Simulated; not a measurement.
The calculation used an electronic-structure code, DFT PBE, scalar-relativistic, plane waves, PAW. Settings: cutoff 420 eV, Γ-centred meshes spaced at most about 0.3 Å⁻¹, and about 0.25 Å⁻¹ or finer for metals (2π included), Gaussian smearing. No spin polarisation.

All energies are static (0 K, no zero-point motion).

Question: Which of these relaxed structures of Zn2CdN2 is the lowest in energy?
A.

```xyz
5
Lattice="-1.5431 1.5431 6.7763 1.5431 -1.5431 6.7763 1.5431 1.5431 -6.7763" Properties=species:S:1:pos:R:3 pbc="T T T"
Zn    0.0000    0.0000    9.1840
Zn    0.0000    0.0000    4.3685
Cd    0.0000    0.0000    0.0000
N     0.0000    0.0000   11.4208
N     0.0000    0.0000    2.1317
```

B.

```xyz
10
Lattice="-2.5778 2.5778 6.0221 2.5778 -2.5778 6.0221 2.5778 2.5778 -6.0221" Properties=species:S:1:pos:R:3 pbc="T T T"
Zn    0.0000    0.0000    1.3004
Zn    0.0000    0.0000   10.7437
Zn    0.0000    2.5778    1.7106
Zn    0.0000    2.5778    4.3114
Cd    0.0000    0.0000    6.0221
Cd    2.5778    0.0000    3.0110
N     3.8230    1.2889    1.5055
N    -1.2452    1.2889    7.5276
N     1.2889    1.3327   -1.5055
N     1.2889    1.2452    4.5166
```

C.

```xyz
10
Lattice="0.0000 3.8303 4.6361 3.7078 0.0000 4.6361 3.7078 3.8303 0.0000" Properties=species:S:1:pos:R:3 pbc="T T T"
Zn    3.7078    3.8303    3.2485
Zn    3.7078    3.8303    6.0237
Zn    5.5617    5.7455    8.3418
Zn    5.5617    5.7455    5.5666
Cd    0.0000    0.0000    0.0000
Cd    1.8539    1.9152    2.3181
N     3.7078    5.4492    4.6361
N     3.7078    2.2114    4.6361
N     5.5617    4.1265    6.9542
N     5.5617    7.3644    6.9542
```

D.

```xyz
5
Lattice="1.7499 1.0103 6.8102 -1.7499 1.0103 6.8102 0.0000 -2.0206 6.8102" Properties=species:S:1:pos:R:3 pbc="T T T"
Zn    0.0000    0.0000   14.6369
Zn    0.0000    0.0000    5.7935
Cd    0.0000    0.0000   10.2152
N     0.0000    0.0000   12.3089
N     0.0000    0.0000    8.1215
```

Answer: D. The next of these, C, lies 87 meV/atom higher. Forms: D R-3m; C Fddd; B I-42d; A I4/mmm. Counting N atoms around Cd and Zn (those within 1.25 times the shortest such distance or 1.15 times the sum of covalent radii; a plus sign parts nearer from farther groups): D has Zn 3+1, Cd 2; C has Zn 4, Cd 2; B has Zn 2, Cd 4; A has Zn 5, Cd 2. All come from invented guesses. The lowest form computed isn't among them: it has space group P3m1 (No. 156), 22.6 Å³/atom and lies 76 meV/atom below the best shown. Even the lowest of the cells shown lies +0.26 eV/atom against the elements.

Cells relaxed within their symmetry can be saddle points. Some types were kept out of the candidates beforehand, so the set may lack a known form.
